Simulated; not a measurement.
All numbers below come from DFT PBE, scalar-relativistic, plane waves, PAW. Settings: cutoff 420 eV, Γ-centred meshes spaced at most about 0.3 Å⁻¹, and about 0.25 Å⁻¹ or finer for metals (2π included), Gaussian smearing. No spin polarisation in the final relaxations.

All energies are static (0 K, no zero-point motion).

Two forms of ZrH were relaxed alike.

1.

```xyz
2
Lattice="2.9194 0.0000 0.0000 0.0000 2.9194 0.0000 0.0000 0.0000 2.9194" Properties=species:S:1:pos:R:3 pbc="T T T"
Zr    0.0000    0.0000    0.0000
H     1.4597    1.4597    1.4597
```

2.

```xyz
4
Lattice="3.0694 -1.5207 0.0000 3.0694 1.5207 0.0000 -2.9779 0.0000 5.2391" Properties=species:S:1:pos:R:3 pbc="T T T"
Zr   -1.4890    0.0000    2.6196
Zr    0.0000    0.0000    0.0000
H     1.2712    0.0000    4.1880
H     1.8896    0.0000    1.0511
```

Question: Which is lower in energy, and by how much?

Answer: Cell 2 is lower, by 0.60 eV/atom. Cell 1 has the caesium chloride type, space group Pm-3m (No. 221), 12.4 Å³/atom and no gap on its mesh; cell 2 has space group C2/m (No. 12), 12.2 Å³/atom and no gap. Counting H atoms around Zr (those within 1.25 times the shortest such distance or 1.15 times the sum of covalent radii; a slash parts the counts of unlike sites), cell 1 has Zr 8 and cell 2 has Zr 4/6. Both come from invented guesses. The part of the Crystallography Open Database at hand lists ZrH in space group No. 131, which no cell shown has.

With hydrogen, zero-point motion can shift such differences by 10 meV/atom or more. Cells relaxed within their symmetry can be saddle points.

Run times: of two of the runs behind this (PBE cell relaxation; inputs of 2 to 4 atoms), the shorter took 14 s of wall time and the longer 2.4 min, on one thread of Arm Neoverse V2. Launch command: `dft run input.yaml --threads 1 --pin off --max-ram 2560MiB --backend cpu --events-out ev --progress --plain --runs-dir out`. The hosts were shared with other jobs. The program was a development build.
